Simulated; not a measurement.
# MoS2/WS2: band offsets and transmission through a thin layer, part 3 of 5

Aim: the band alignment of MoS2/WS2 and what a thin layer of the second crystal passes. The lead is MoS2 3R layers and the layer set into it WS2 3R layers, on a common net of side 3.17 Å (+0.0 % and +0.0 % against typed lattice constants near PBE's). Layer spacings come from each crystal relaxed along the normal on that net, and the joins take the mean spacing. The first steps treat the bulk crystals alone.

PBE+D3(BJ) DFT, plane waves, PAW files (the session's first sound run).

So far. Step 5 (The bulk crystal and its band edges, crystal WS2 3R …): The searched edges give 0.897 eV, against 0.911 eV on the mesh. Step 6 (T(E) of the stack, stack MoS2 12 / WS2 3, barrier …): At the listed wavevectors the lead's channels close after -0.42 eV and open again at +0.38 eV (grid energies). At +0.58 eV, 0.2 eV over the upper of these grid energies, the mean transmission is 0.36, and at -0.62 eV it is 0.43. In the worse lead the potential repeats within 2.5 meV, which the program lets pass.

## 7. Transmission through the layer, stack MoS2 12 / WS2 6, barrier thickness 12.05 Å

Level of this step: PBE DFT, plane waves, PAW files; ballistic transmission by layer matching, the first crystal as both leads.

System of this step: MoS2 (12) / WS2 (6). The cell holds 18 atoms: 12 S, 4 Mo and 2 W. Cell: a = 3.170 Å, b = 3.170 Å, c = 35.980 Å, α = 90.0°, β = 90.0°, γ = 120.0°. Regions: 0: MoS2, 12 atoms (8 S and 4 Mo); 1: WS2, 6 atoms (4 S and 2 W). The structure's axis is c.

A thicker layer on the same net, with the same lead.

input.yaml

```yaml
crystal:
  lattice:
    - [3.17, 0.0, 0.0]
    - [-1.585, 2.74530053, 0.0]
    - [0.0, 0.0, 35.9802410252]
  atoms:
    - { symbol: S, position: [0.3333333333, 0.6666666667, 0.0] }
    - { symbol: Mo, position: [0.0, 0.0, 0.0432727725] }
    - { symbol: S, position: [0.3333333333, 0.6666666667, 0.0865933504] }
    - { symbol: S, position: [0.0, 0.0, 0.1662042674] }
    - { symbol: Mo, position: [0.6666666667, 0.3333333333, 0.2094770398] }
    - { symbol: S, position: [0.0, 0.0, 0.2527976177] }
    - { symbol: S, position: [0.6666666667, 0.3333333333, 0.3324085347] }
    - { symbol: Mo, position: [0.3333333333, 0.6666666667, 0.3756813072] }
    - { symbol: S, position: [0.6666666667, 0.3333333333, 0.4190018851] }
    - { symbol: S, position: [0.3333333333, 0.6666666667, 0.4986128021] }
    - { symbol: Mo, position: [0.0, 0.0, 0.5418855746] }
    - { symbol: S, position: [0.3333333333, 0.6666666667, 0.5852061525] }
    - { symbol: S, position: [0.0, 0.0, 0.6652257971] }
    - { symbol: W, position: [0.6666666667, 0.3333333333, 0.7087869799] }
    - { symbol: S, position: [0.0, 0.0, 0.7523888901] }
    - { symbol: S, position: [0.6666666667, 0.3333333333, 0.8328172624] }
    - { symbol: W, position: [0.3333333333, 0.6666666667, 0.8763784452] }
    - { symbol: S, position: [0.6666666667, 0.3333333333, 0.9199803553] }
kpoints:
  mp_grid: { grid: [12, 12, 1] }
scf:
  occupations: { method: fermi_dirac, width: 0.02585 }
  max_iter: 120
hamiltonian:
  xc: pbe
output:
  eigenvalues: true
  transmission:
    leads: [[4, 7]]
    kpoints: [[0.0, 0.0], [0.1823, 0.1849]]
    e_range: [-1.87, 2.33]
    de: 0.05
  write_potential: true
  write_density: true
  volumetric_format: npy
  elf: true
```

Run with:

```sh
> dft run input.yaml --threads 8 --pin off --max-ram 20480MiB --backend cpu --events-out ev --progress --plain --runs-dir out
```

Numbers of over 12 decimals in the logs are rounded to 6 here.

The log of the run:

```text
[...]
Crystal: 18 atoms, lattice volume = 313.122 Å³
Basis set: ecut = 420 eV, 6109 PW (Γ)
Bands: 96, of which v1, the nominal top of the filled ones, is band 78 counted from 1 (77 counted from 0)
Symmetry: 6 space group operations
[...]
k-points: 19 of 144 (time reversal used)
[...]
SCF iter   1: F=—  HF=-51433.631879 eV  |F-HF|=—  |Δ(HF+E_count)|=         —  Δρ=5.45e-3  dr2=6.77e-2  ethr=1.77e-3  ⟨swp⟩=6.1  Hψ=7556  notcnv=0
[...]
SCF iter   7: F=-51433.660602 eV  HF=-51433.660602 eV  |F-HF|=5.42e-9  |Δ(HF+E_count)|=   2.21e-7  Δρ=2.78e-6  dr2=4.56e-8  ethr=6.41e-11  ⟨swp⟩=8.4  Hψ=6405  notcnv=0
SCF 1 converged in 7 iterations: F = -51433.660602 eV  dr2 = 4.56e-8
[...]
transmission: 26 of 108 steps passed
transmission: 42 of 108 steps passed
[...]
transmission: 108 of 108 steps passed
SCF converged after 7 iterations
Free energy (F): -51433.660602 eV
[...]
Internal energy: -51433.660602 eV  (E = F + TS)
E sigma→0 (E₀):  -51433.660602 eV
Entropy (-TS):   -0.000000 eV (-0.000 meV/atom)
Fermi energy:    12.109922 eV
[...]
--- Band table (eV; the first three rows and the last of 19) ---
  k-point 0: bands = [... 74 lower, 11.2458, 11.5964, 11.6203, 11.7571, 13.5643, 13.5643, 13.5920, 13.5920, ... 14 higher]
  k-point 1: bands = [... 74 lower, 11.1450, 11.3911, 11.4084, 11.5126, 13.4976, 13.5171, 13.5369, 13.5497, ... 14 higher]
  k-point 2: bands = [... 74 lower, 10.7675, 10.8073, 10.8405, 10.8951, 13.0563, 13.1661, 13.2412, 13.3680, ... 14 higher]
  k-point 18: bands = [... 74 lower, 10.8511, 10.8535, 11.0432, 11.0492, 12.5482, 12.5520, 12.5558, 12.5592, ... 14 higher]
--- Transmission ---
  basis      : 85 plane waves across, 54 finite elements along
  points     : 2, as listed
[...]
channels       : 0.000000e0 a spin
[...]
slowest decay  : 0.1974 /Å at (0.1823, 0.1849)
  junction   : crystal 0 to crystal 0, 10.53 to 40.53 Å
    transmission   : 0.000000e0 a spin
[...]
```

Wall time 15 s (8 threads of Intel Xeon at 2.70GHz, shared host); peak memory 1.6 GiB; 1.7 min of CPU time.

This step gave:

- free energy: -51433.6606 eV
- Fermi energy: 12.11 eV
- potential step in the lower lead: 4.1 meV

One spin. Transmission, mean over the listed wavevectors against energy, zero at the Fermi level:

energy (eV), transmission, mean over the listed wavevectors and a bar:
```
    -1.87      0.454 ###########################
    -1.72      0.000 
    -1.57      0.000 
    -1.42      0.351 #####################
    -1.27      0.405 ########################
    -1.17      0.417 #########################
    -1.02      0.434 ##########################
    -0.87      0.457 ###########################
    -0.72      0.486 #############################
    -0.62      0.500 ##############################
    -0.57      0.495 ##############################
    -0.42      0.108 ######
    -0.27      0.000 
    -0.12      0.000 
    -0.02      0.000 
     0.03      0.000 
     0.18      0.000 
     0.28      0.000 
     0.43      0.065 ####
     0.58      0.196 ############
     0.73      0.329 ####################
     0.88      0.425 #########################
     0.93      0.429 ##########################
     1.03      0.000 
     1.18      0.000 
     1.28      0.146 #########
     1.33      0.101 ######
     1.48      0.000 
     1.63      0.000 
     1.73      0.002 
     1.83      0.321 ###################
     1.88      0.000 
     2.03      0.000 
     2.18      0.000 
     2.33      0.000
```

Electrostatic potential energy in the ca plane at fractional y = 0.333, with atoms of Mo and S and W within 0.2 Å of it. With pseudopotentials it is smooth inside the atoms' cores, unlike the true potential.

Values in eV, 5 rows by 16 columns, each cell a mean:
```
 15  13  11  11  13  15  15  11 -15 -16  11  15   9 -14   5   7
 16  15  14  14  15  16  16  11 -26 -26  11  16   2 -23   0   4
 15  13  11  11  13  15  15  11 -15 -16  11  15   9 -15   5   6
 14   6   2   2   6  14  14   7   8   7   7  13  15  11   2   1
 14   6   1   1   6  14  14   6   8   8   6  13  15  12   2   1
```
Columns run along c (16.0 Å, from fractional 0.46 to 0.91 of the cell; values clipped at the 3rd and 97th percentile), rows up along a (3.2 Å). Atoms in or near the plane, at fractional coordinates: W at (0.71, 0.67), S at (0.83, 0.67).

ELF in the ca plane at fractional y = 0.333, with atoms of Mo and S and W within 0.2 Å of it. It is the smooth field of the valence electrons, not physical close to the nuclei.

Ten even steps from '0' (0.01) to '9' (0.92), each cell a mean:
```
44222224443100245533553355420279888621268899
11123311100000012236777322100599647742477469
00134310000000001247557421000699305742474039
11223221111000012236776322100499757741477579
54322224554100256533452356520168888521268888
87422237887401578763223678762013454223224543
98433347888412688874334788873000121124211210
87422236887301577753223577751024565222225654
```
Columns run along c (16.0 Å, from fractional 0.00 to 0.44 of the cell), rows up along a (3.2 Å). Atoms in or near the plane, at fractional coordinates: Mo at (0.21, 0.67), S at (0.33, 0.67), S at (0.42, 0.67).

Valence density in the ca plane at fractional y = 0.333, with atoms of Mo and S and W within 0.2 Å of it. It is the smooth field of the valence electrons, not physical close to the nuclei.

Values in e/Å³, 5 rows by 16 columns, each cell a mean:
```
0.2 0.3 0.2 0.2 0.0 0.1 0.5 2.7 0.9 0.2 0.1 0.7 0.8 0.3 0.7 0.8
0.1 0.2 0.1 0.1 0.0 0.1 0.7 5.8 1.9 0.1 0.1 0.9 0.8 0.3 0.8 0.8
0.2 0.2 0.2 0.2 0.0 0.1 0.5 2.9 0.9 0.2 0.1 0.7 0.8 0.4 0.7 0.8
0.6 0.6 0.5 0.4 0.1 0.3 0.5 0.4 0.4 0.4 0.1 0.2 0.3 0.6 0.4 0.2
0.6 0.7 0.5 0.4 0.1 0.3 0.5 0.3 0.4 0.4 0.1 0.2 0.3 0.6 0.3 0.2
```
Columns run along c (16.0 Å, from fractional 0.00 to 0.44 of the cell), rows up along a (3.2 Å). Atoms in or near the plane, at fractional coordinates: Mo at (0.21, 0.67), S at (0.33, 0.67), S at (0.42, 0.67).

At the listed wavevectors the lead's channels close after -0.42 eV and open again at +0.38 eV (grid energies). At +0.58 eV, 0.2 eV over the upper of these grid energies, the mean transmission is 0.20, and at -0.62 eV it is 0.50. In the worse lead the potential repeats within 4.1 meV, which the program lets pass.

## 8. T(E) of the stack, stack MoS2 12 / WS2 9, barrier thickness 18.08 Å

System of this step: MoS2 (12) / WS2 (9). The cell holds 21 atoms: 14 S, 4 Mo and 3 W. Cell: a = 3.170 Å, b = 3.170 Å, c = 42.050 Å, α = 87.8°, β = 92.2°, γ = 120.0°. Regions: 0: MoS2, 12 atoms (8 S and 4 Mo); 1: WS2, 9 atoms (6 S and 3 W). The structure's axis is c.

A thicker layer on the same net, with the same lead.

input.yaml

```yaml
crystal:
  lattice:
    - [3.17, 0.0, 0.0]
    - [-1.585, 2.74530053, 0.0]
    - [-1.585, 0.9151001767, 42.0102223387]
  atoms:
    - { symbol: S, position: [0.3333333333, 0.6666666667, 0.0] }
    - { symbol: Mo, position: [0.0123538566, -0.0123538566, 0.0370615697] }
    - { symbol: S, position: [0.3580546943, 0.6419453057, 0.074164083] }
    - { symbol: S, position: [0.0474493212, -0.0474493212, 0.1423479636] }
    - { symbol: Mo, position: [0.7264698444, 0.2735301556, 0.1794095333] }
    - { symbol: S, position: [0.0721706822, -0.0721706822, 0.2165120466] }
    - { symbol: S, position: [0.7615653091, 0.2384346909, 0.2846959272] }
    - { symbol: Mo, position: [0.4405858323, 0.5594141677, 0.3217574969] }
    - { symbol: S, position: [0.7862866701, 0.2137133299, 0.3588600102] }
    - { symbol: S, position: [0.4756812969, 0.5243187031, 0.4270438907] }
    - { symbol: Mo, position: [0.1547018201, -0.1547018201, 0.4641054604] }
    - { symbol: S, position: [0.5004026579, 0.4995973421, 0.5012079738] }
    - { symbol: S, position: [0.1899139716, -0.1899139716, 0.5697419148] }
    - { symbol: W, position: [0.8690168325, 0.1309831675, 0.6070504976] }
    - { symbol: S, position: [0.2147979873, -0.2147979873, 0.6443939618] }
    - { symbol: S, position: [0.9044259878, 0.0955740122, 0.7132779634] }
    - { symbol: W, position: [0.5835288487, 0.4164711513, 0.7505865461] }
    - { symbol: S, position: [0.9293100035, 0.0706899965, 0.7879300104] }
    - { symbol: S, position: [0.618938004, 0.381061996, 0.8568140119] }
    - { symbol: W, position: [0.2980408649, -0.2980408649, 0.8941225947] }
    - { symbol: S, position: [0.6438220196, 0.3561779804, 0.9314660589] }
kpoints:
  mp_grid: { grid: [12, 12, 1] }
scf:
  occupations: { method: fermi_dirac, width: 0.02585 }
  max_iter: 120
hamiltonian:
  xc: pbe
output:
  eigenvalues: true
  transmission:
    leads: [[4, 7]]
    kpoints: [[0.0, 0.0], [0.1823, 0.1849]]
    e_range: [-1.87, 2.33]
    de: 0.05
  write_potential: true
  write_density: true
  volumetric_format: npy
```

The log of the run:

```text
[...]
Crystal: 21 atoms, lattice volume = 365.598 Å³
Basis set: ecut = 420 eV, 7155 PW (Γ)
Bands: 112, of which v1, the nominal top of the filled ones, is band 91 counted from 1 (90 counted from 0)
Symmetry: 2 space group operations
k-points: 43 of 144 (time reversal used)
[...]
k-point 42: bands = [... 87 lower, 10.1848, 10.2412, 10.2868, 10.3204, 13.1559, 13.1713, 13.1908, 13.2102, ... 17 higher]
--- Transmission ---
  basis      : 85 plane waves across, 62 finite elements along
  points     : 2, as listed
[...]
channels       : 0.000000e0 a spin
[...]
slowest decay  : 0.1951 /Å at (0.1823, 0.1849)
  junction   : crystal 0 to crystal 0, 10.53 to 46.56 Å
    transmission   : 0.000000e0 a spin
[...]
[key lines of the parts left out:]
SCF converged after 8 iterations
Free energy (F): -63625.015920 eV
Fermi energy:    12.161977 eV
```

Wall time 36 s (8 threads); peak memory 2.6 GiB; 4.5 min of CPU time.

At the listed wavevectors the lead's channels close after -0.47 eV and open again at +0.33 eV (grid energies). At +0.53 eV, 0.2 eV over the upper of these grid energies, the mean transmission is 0.062, and at -0.67 eV it is 0.44. In the worse lead the potential repeats within 5 meV, which the program lets pass.

## 9. Transmission through the layer, stack MoS2 12 / WS2 12, barrier thickness 24.11 Å

System of this step: MoS2 (12) / WS2 (12). The cell holds 24 atoms: 16 S, 4 Mo and 4 W. Cell: a = 3.170 Å, b = 3.170 Å, c = 48.075 Å, α = 91.9°, β = 88.1°, γ = 120.0°. Regions: 0: MoS2, 12 atoms (8 S and 4 Mo); 1: WS2, 12 atoms (8 S and 4 W). The structure's axis is c.

A thicker layer on the same net, with the same lead.

input.yaml

```yaml
crystal:
  lattice:
    - [3.17, 0.0, 0.0]
    - [-1.585, 2.74530053, 0.0]
    - [1.585, -0.9151001767, 48.0402036523]
  atoms:
    - { symbol: S, position: [0.3333333333, 0.6666666667, 0.0] }
    - { symbol: Mo, position: [-0.0108032069, 0.0108032069, 0.0324096208] }
    - { symbol: S, position: [0.3117149847, 0.6882850153, 0.064855046] }
    - { symbol: S, position: [-0.0414935071, 0.0414935071, 0.1244805214] }
    - { symbol: Mo, position: [0.6143699526, 0.3856300474, 0.1568901422] }
    - { symbol: S, position: [-0.0631118558, 0.0631118558, 0.1893355674] }
    - { symbol: S, position: [0.5836796524, 0.4163203476, 0.2489610428] }
    - { symbol: Mo, position: [0.2395431121, 0.7604568879, 0.2813706636] }
    - { symbol: S, position: [0.5620613037, 0.4379386963, 0.3138160888] }
    - { symbol: S, position: [0.2088528119, 0.7911471881, 0.3734415642] }
    - { symbol: Mo, position: [-0.1352837283, 0.1352837283, 0.405851185] }
    - { symbol: S, position: [0.1872344633, 0.8127655367, 0.4382966102] }
    - { symbol: S, position: [-0.1660760689, 0.1660760689, 0.4982282067] }
    - { symbol: W, position: [0.4897153881, 0.5102846119, 0.5308538356] }
    - { symbol: S, position: [-0.1878366559, 0.1878366559, 0.5635099677] }
    - { symbol: S, position: [0.4587507716, 0.5412492284, 0.6237476853] }
    - { symbol: W, position: [0.1145422286, 0.8854577714, 0.6563733142] }
    - { symbol: S, position: [0.4369901846, 0.5630098154, 0.6890294463] }
    - { symbol: S, position: [0.083577612, 0.916422388, 0.7492671639] }
    - { symbol: W, position: [-0.2606309309, 0.2606309309, 0.7818927928] }
    - { symbol: S, position: [0.061817025, 0.938182975, 0.8145489249] }
    - { symbol: S, position: [-0.2915955475, 0.2915955475, 0.8747866425] }
    - { symbol: W, position: [0.3641959095, 0.6358040905, 0.9074122714] }
    - { symbol: S, position: [-0.3133561345, 0.3133561345, 0.9400684035] }
kpoints:
  mp_grid: { grid: [12, 12, 1] }
scf:
  occupations: { method: fermi_dirac, width: 0.02585 }
  max_iter: 120
hamiltonian:
  xc: pbe
output:
  eigenvalues: true
  transmission:
    leads: [[4, 7]]
    kpoints: [[0.0, 0.0], [0.1823, 0.1849]]
    e_range: [-1.87, 2.33]
    de: 0.05
  write_potential: true
  write_density: true
  volumetric_format: npy
```

The log of the run:

```text
[...]
Crystal: 24 atoms, lattice volume = 418.075 Å³
Basis set: ecut = 420 eV, 8129 PW (Γ)
Bands: 128, of which v1, the nominal top of the filled ones, is band 104 counted from 1 (103 counted from 0)
Symmetry: 2 space group operations
k-points: 43 of 144 (time reversal used)
[...]
k-point 42: bands = [... 100 lower, 10.2238, 10.2722, 10.3186, 10.3522, 13.1871, 13.2029, 13.2225, 13.2422, ... 20 higher]
--- Transmission ---
  basis      : 85 plane waves across, 72 finite elements along
  points     : 2, as listed
[...]
channels       : 0.000000e0 a spin
[...]
slowest decay  : 0.1934 /Å at (0.1823, 0.1849)
  junction   : crystal 0 to crystal 0, 10.53 to 52.59 Å
    transmission   : 0.000000e0 a spin
[...]
[key lines of the parts left out:]
SCF converged after 8 iterations
Free energy (F): -75816.371203 eV
Fermi energy:    12.200784 eV
```

Run time: 39 s. Hardware: 8 threads; peak memory 3.2 GiB; 4.8 min of CPU time.

One spin. The transmission, mean over the listed wavevectors by energy, zero at the Fermi level:

energy (eV), transmission, mean over the listed wavevectors and a bar:
```
   -1.820      0.335 ####################
   -1.620      0.000 
   -1.420      0.248 ###############
   -1.220      0.428 ##########################
   -1.070      0.499 ##############################
   -1.020      0.497 ##############################
   -0.820      0.444 ###########################
   -0.620      0.499 ##############################
   -0.420      0.000 
   -0.220      0.000 
   -0.020      0.000 
    0.180      0.000 
    0.380      0.001 
    0.580      0.072 ####
    0.730      0.492 ##############################
    0.780      0.424 #########################
    0.980      0.000 
    1.180      0.000 
    1.230      0.443 ###########################
    1.380      0.000 
    1.580      0.000 
    1.780      0.322 ###################
    1.830      0.453 ###########################
    1.980      0.000 
    2.180      0.000
```

At the listed wavevectors the lead's channels close after -0.47 eV and open again at +0.33 eV (grid energies). At +0.53 eV, 0.2 eV over the upper of these grid energies, the mean transmission is 0.026, and at -0.67 eV it is 0.49. In the worse lead the potential repeats within 5.7 meV, which the program lets pass.

## 10. T(E) of the stack, stack MoS2 12 / WS2 15, barrier thickness 30.14 Å

System of this step: MoS2 (12) / WS2 (15). The cell holds 27 atoms: 18 S, 4 Mo and 5 W. Cell: a = 3.170 Å, b = 3.170 Å, c = 54.070 Å, α = 90.0°, β = 90.0°, γ = 120.0°. Regions: 0: MoS2, 12 atoms (8 S and 4 Mo); 1: WS2, 15 atoms (10 S and 5 W). The structure's axis is c.

A thicker layer on the same net, with the same lead.

input.yaml

```yaml
crystal:
  lattice:
    - [3.17, 0.0, 0.0]
    - [-1.585, 2.74530053, 0.0]
    - [0.0, 0.0, 54.0701849658]
  atoms:
    - { symbol: S, position: [0.3333333333, 0.6666666667, 0.0] }
    - { symbol: Mo, position: [0.0, 0.0, 0.0287952554] }
    - { symbol: S, position: [0.3333333333, 0.6666666667, 0.0576223222] }
    - { symbol: S, position: [0.0, 0.0, 0.1105982826] }
    - { symbol: Mo, position: [0.6666666667, 0.3333333333, 0.139393538] }
    - { symbol: S, position: [0.0, 0.0, 0.1682206048] }
    - { symbol: S, position: [0.6666666667, 0.3333333333, 0.2211965653] }
    - { symbol: Mo, position: [0.3333333333, 0.6666666667, 0.2499918206] }
    - { symbol: S, position: [0.6666666667, 0.3333333333, 0.2788188875] }
    - { symbol: S, position: [0.3333333333, 0.6666666667, 0.3317948479] }
    - { symbol: Mo, position: [0.0, 0.0, 0.3605901033] }
    - { symbol: S, position: [0.3333333333, 0.6666666667, 0.3894171701] }
    - { symbol: S, position: [0.0, 0.0, 0.4426651126] }
    - { symbol: W, position: [0.6666666667, 0.3333333333, 0.4716522865] }
    - { symbol: S, position: [0.0, 0.0, 0.5006665619] }
    - { symbol: S, position: [0.6666666667, 0.3333333333, 0.5541864865] }
    - { symbol: W, position: [0.3333333333, 0.6666666667, 0.5831736604] }
    - { symbol: S, position: [0.6666666667, 0.3333333333, 0.6121879358] }
    - { symbol: S, position: [0.3333333333, 0.6666666667, 0.6657078604] }
    - { symbol: W, position: [0.0, 0.0, 0.6946950343] }
    - { symbol: S, position: [0.3333333333, 0.6666666667, 0.7237093097] }
    - { symbol: S, position: [0.0, 0.0, 0.7772292343] }
    - { symbol: W, position: [0.6666666667, 0.3333333333, 0.8062164082] }
    - { symbol: S, position: [0.0, 0.0, 0.8352306836] }
    - { symbol: S, position: [0.6666666667, 0.3333333333, 0.8887506082] }
    - { symbol: W, position: [0.3333333333, 0.6666666667, 0.9177377821] }
    - { symbol: S, position: [0.6666666667, 0.3333333333, 0.9467520575] }
kpoints:
  mp_grid: { grid: [12, 12, 1] }
scf:
  occupations: { method: fermi_dirac, width: 0.02585 }
  max_iter: 120
hamiltonian:
  xc: pbe
output:
  eigenvalues: true
  dos: { projected: true, e_range: [-5, 7], de: 0.05 }
  transmission:
    leads: [[4, 7]]
    kpoints: [[0.0, 0.0], [0.1823, 0.1849]]
    e_range: [-1.87, 2.33]
    de: 0.05
  write_potential: true
  write_density: true
  volumetric_format: npy
checkpoint:
  write: b15.run
  compress: false
  write_wavefunctions: false
```

The log of the run:

```text
[...]
Crystal: 27 atoms, lattice volume = 470.551 Å³
Basis set: ecut = 420 eV, 9181 PW (Γ)
Bands: 144, of which v1, the nominal top of the filled ones, is band 117 counted from 1 (116 counted from 0)
Symmetry: 6 space group operations
[...]
k-points: 19 of 144 (time reversal used)
[...]
k-point 18: bands = [... 113 lower, 11.1389, 11.1436, 11.1486, 11.1535, 12.6432, 12.6492, 12.6553, 12.6611, ... 23 higher]
--- Transmission ---
  basis      : 85 plane waves across, 79 finite elements along
  points     : 2, as listed
[...]
channels       : 0.000000e0 a spin
[...]
slowest decay  : 0.1925 /Å at (0.1823, 0.1849)
  junction   : crystal 0 to crystal 0, 10.53 to 58.62 Å
    transmission   : 0.000000e0 a spin
[...]
[key lines of the parts left out:]
SCF converged after 8 iterations
Free energy (F): -88007.726597 eV
Fermi energy:    12.229300 eV
```

It took 24 s on 8 threads; peak memory 3.1 GiB; 2.9 min of CPU time.

At the listed wavevectors the lead's channels close after -0.47 eV and open again at +0.33 eV (grid energies). At +0.53 eV, 0.2 eV over the upper of these grid energies, the mean transmission is 0.011, and at -0.67 eV it is 0.44. In the worse lead the potential repeats within 6.3 meV, which the program lets pass.

(Continued in part 4 of 5.)

[Logs are printed without paths, hosts, clocks, repeated set-up lines and the standing remarks that a program may print on its own settings, such as how far it seeks lower states.]

[Hosts, paths, dates, database ids (printed as entryN), source tags and the programs' standing remarks are cut or masked in the printed files.]
